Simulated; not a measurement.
# ScTe (antiNiAs): zero-pressure volume and bulk modulus with r²SCAN + D4

An exercise on one series of results from a longer session: the logs are not shown, and one member is left open.

Method: DFT r²SCAN + D4, scalar-relativistic, plane waves, PAW.

3 further runs of the same task are left out: 3 set aside as unsound or not needed. Runs told in other sessions of the task aren't counted.

## Starting point

The structure is hexagonal, space group P6_3/mmc (No. 194). Conventional cell: a = 3.933 Å, b = 3.933 Å, c = 7.397 Å, α = 90.00°, β = 90.00°, γ = 120.00°. Around Sc (site symmetry -6m2) lie 6 Te at 2.93 Å. Te (site symmetry -3m) is surrounded by 6 Sc at 2.93 Å.

As a file:

```xyz
4
Lattice="3.9333 0.0000 0.0000 -1.9667 3.4064 0.0000 0.0000 0.0000 7.3966" Properties=species:S:1:pos:R:3 pbc="T T T"
Sc    0.0000    2.2709    1.8492
Sc    1.9667    1.1355    5.5475
Te    0.0000    0.0000    0.0000
Te    0.0000    0.0000    3.6983
```

An earlier run on this cell at PBE gave 2.73 GPa at 24.776 Å³/atom (6×6×4 mesh), metallic.

Set-up of the first run:

File input.yaml:

```yaml
crystal:
  lattice:
    - [3.933322455, 1.0e-10, 0.0]
    - [-1.9666612276, 3.4063571673, 0.0]
    - [0.0, 0.0, 7.3966392448]
  atoms:
    - { symbol: Sc, position: [0.3333333333, 0.6666666667, 0.25] }
    - { symbol: Sc, position: [0.6666666667, 0.3333333333, 0.75] }
    - { symbol: Te, position: [0.0, 0.0, 0.0] }
    - { symbol: Te, position: [0.0, 0.0, 0.5] }
basis:
  ecutwfc: 500
  ecutrho_ratio: 4
kpoints:
  mp_grid: { grid: [6, 6, 4] }
hamiltonian:
  xc: r2scan
  dispersion: d4
scf:
  occupations: { method: gaussian, width: 0.05 }
output:
  forces: true
  stress: true
  eigenvalues: true
relax:
  f_tol: 0.02
  max_steps: 40
  cell: { stress_tol: 0.2, fix: [volume] }
```

Run with:

```console
$ dft run input.yaml --threads 4 --pin off --max-ram 8192MiB --backend cpu --events-out ev --progress --plain --runs-dir out
```

Among the steps run: At the given cell; Stepping to 25.075 Å³/atom; Stepping to 25.406 Å³/atom; Volume × 0.98 of the new zero; Volume × 1.02 of the new zero; Volume × 0.96 of the new zero; Volume × 1.04 of the new zero.

One table of the session follows, with a row left open; its other results are not shown here.

It belongs to the step «Energy and pressure against volume». 

| volume (Å³/atom) | energy (meV/atom) | pressure (GPa) |
| --- | --- | --- |
| 24.390 | 9.32 | 3.04 |
| 24.898 | ? | ? |
| 25.406 | 0.00 | 0.01 |
| 25.914 | 2.05 | -1.28 |
| 26.422 | 7.99 | -2.44 |

Q: Estimate the row for volume (Å³/atom) = 24.898 from the others.

Worked estimate for «energy (meV/atom)». A straight line through the neighbours (24.390, 9.32) and (25.406, 0.00) gives 9.32 + (0.00 − 9.32) × (24.898 − 24.390) / (25.406 − 24.390) = 4.66; a parabola fitted to 3 rows on both sides gives 2.42.

The run gave: energy (meV/atom): 2.27; pressure (GPa): 1.45. In «energy (meV/atom)» the line misses by +2.39 and the parabola by +0.15.

Time and hardware: 8 of the runs behind this (inputs of 4 atoms) took 6.7 to 14 s of wall time each (median 13 s), on 4 threads of Arm Neoverse V1. Among them: PBE fixed-volume relaxation, 14 s. The hosts were shared with other jobs. The program was a development build.
